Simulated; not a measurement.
BeBr2 built on the CdI2 prototype, relaxed with r2SCAN+rVV10, was run in a plane-wave code under altered settings. All numbers are computed, without spin polarisation but where a row says otherwise.

```yaml
crystal:
  lattice:
    - [3.48533, 0.00000, 0.00000]
    - [-1.74266, 3.01838, 0.00000]
    - [0.00000, 0.00000, 6.09968]
  atoms:
    - { symbol: Be, position: [0.00000, 0.00000, 0.00000] }
    - { symbol: Br, position: [0.33333, 0.66667, 0.22399] }
    - { symbol: Br, position: [0.66667, 0.33333, 0.77601] }
```

The base run's other keys:
```yaml
kpoints:
  mp_grid: { grid: [6, 6, 2] }
hamiltonian:
  xc: hse06
scf:
  occupations: { method: fixed }
  n_extra_bands: 4
```

It takes 15 iterations with 1275 plane waves at 420 eV and 14 k points, and leaves a mean stress of +0.12 GPa. The gap over this mesh is 5.396 eV.

Outcomes, with energy and stress as changes against the base:

| setting | outcome | ΔF (meV/atom) | Δ mean stress (GPa) | gap on the mesh (eV) | iterations |
| --- | --- | --- | --- | --- | --- |
| PBE hybrid, exx coeff 0.35, omega 0.2078 1/Å | converged | – | -0.5 | 5.852 | 15 |
| scf.exx.max_outer_iter: 1 | refused | – | – | – | – |
| PBE hybrid, exx coeff 1.0, omega 0.5 1/Å | converged | – | -2.0 | 6.589 | 26 |
| PBE hybrid, exx coeff -0.2, unscreened | refused | – | – | – | – |
| kpoints.mp_grid.grid: [2, 4, 6] | converged, warned | +160 | +2.2 | 5.478 | 14 |

A dash marks a value that wasn't obtained or can't be compared. Stress is positive in compression. Its mean hides that meshes of lower symmetry stress the axes unequally. The base's mesh is coarse for a hybrid, so its own values aren't converged.

- PBE hybrid, exx coeff 0.35, omega 0.2078 1/Å. That is 35 % exact exchange, screened with ω = 0.2078 1/Å, against HSE06's 25 % screened at 0.208 1/Å. The mean stress moves by -0.5 GPa and the gap on the mesh by +0.456 eV (to 5.852). Totals of different functionals aren't comparable.
- scf.exx.max_outer_iter: 1. The input is refused before any iteration. Error: invalid value for `scf.exx.max_outer_iter`: an exchange loop that starts behind the semilocal warm-up accepts no state before cycle 2, and this deck runs one: type 2 or more, or drop the key
- PBE hybrid, exx coeff 1.0, omega 0.5 1/Å. That is 100 % exact exchange, screened with ω = 0.5 1/Å, against HSE06's 25 % screened at 0.208 1/Å. The mean stress moves by -2.0 GPa and the gap on the mesh by +1.192 eV (to 6.589). Totals of different functionals aren't comparable.
- PBE hybrid, exx coeff -0.2, unscreened. The input is refused before any iteration. Error: invalid value for `hamiltonian.xc.exx.coeff`: must be finite and in (0, 1]; got -0.2
- kpoints.mp_grid.grid: [2, 4, 6]. The free energy moves by +160 meV an atom, the mean stress by +2.2 GPa (single components by up to 8.5) and the gap on the mesh by +0.081 eV (to 5.478). The mesh breaks the crystal's symmetry, so the stress, and any force that symmetry no longer fixes, lose it too. The gap changes mostly because other points are sampled; a mesh that misses a band edge overestimates it. The mesh is too coarse. Warned: symmetry narrowed by mesh.

The runs are scalar-relativistic, without spin-orbit coupling.

The program warns that its thresholds are loose for a hybrid's stress.

The meshes of the hybrids are coarse, so their gaps aren't converged to the digits shown.
